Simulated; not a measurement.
Below is a relaxed structure of MgZn3O4. The cell was found from a structure generator's guess, not taken from experiment.

The calculation used an electronic-structure code, DFT PBE, scalar-relativistic, plane waves, PAW. Cutoff 420 eV, Γ-centred mesh, Gaussian smearing, no spin polarisation.

```
Mg Zn O
1.0
     3.05384    0.00000    0.00000
     0.00000    4.30883    0.00000
     0.00000    0.00000    6.09452
Mg Zn O
1 3 4
Cartesian
  1.5269 2.1544 0.0000
  0.0000 0.0000 4.5738
  0.0000 0.0000 1.5207
  1.5269 2.1544 3.0473
  0.0000 2.1544 1.4913
  0.0000 2.1544 4.6032
  1.5269 0.0000 0.0000
  1.5269 0.0000 3.0473
```

The zero of energy is the elements' standard structures at the same level (O₂ as a molecule); no fitted shifts are applied.

Task: Find its symmetry and describe it.

Result: Pmmm (No. 47), with Mg and Zn ordered on rock salt sites. Conventional cell: a = 3.054 Å, b = 4.309 Å, c = 6.095 Å. Mg is surrounded by 6 O at 2.13–2.15 Å; Zn on a site of symmetry mm2 is surrounded by 6 O at 2.15–2.16 Å; Zn on a site of symmetry mmm has 6 O at 2.15–2.18 Å; O on a site of symmetry mm2 has 2 Mg at 2.13 Å and 4 Zn at 2.15–2.18 Å; 2 more sites not described.

Task: How far does it lie from the elements in energy?

Result: −1.628 eV/atom.

Task: Is it a metal?

Result: No, the gap on the 10×6×6 mesh is 1.17 eV.

The last run used a 10×6×6 mesh (in the run's order of axes) for its 8-atom cell and Gaussian smearing of 0.02 eV. Kohn–Sham gaps at this level usually fall short of measured ones. A structure relaxed within its symmetry needn't be a true minimum. Another cell of MgZn3O4 relaxed alike, in P-43m, lies 90 meV/atom lower, so this cell isn't the stable form at this level.

Wall-clock times with 8 atoms in the input, where recorded: PBE single point, 15 s; PBE cell relaxation (3 runs), 69 s to 2.5 min each. They ran on one thread of Intel Xeon at 2.5 GHz (Skylake/Cascade Lake). Launch command: `dft run input.yaml --threads 1 --pin off --max-ram 2560MiB --backend cpu --events-out ev --progress --plain --runs-dir out`. Each time covers all that its run computed. The hosts were shared with other jobs. The program was a development build.
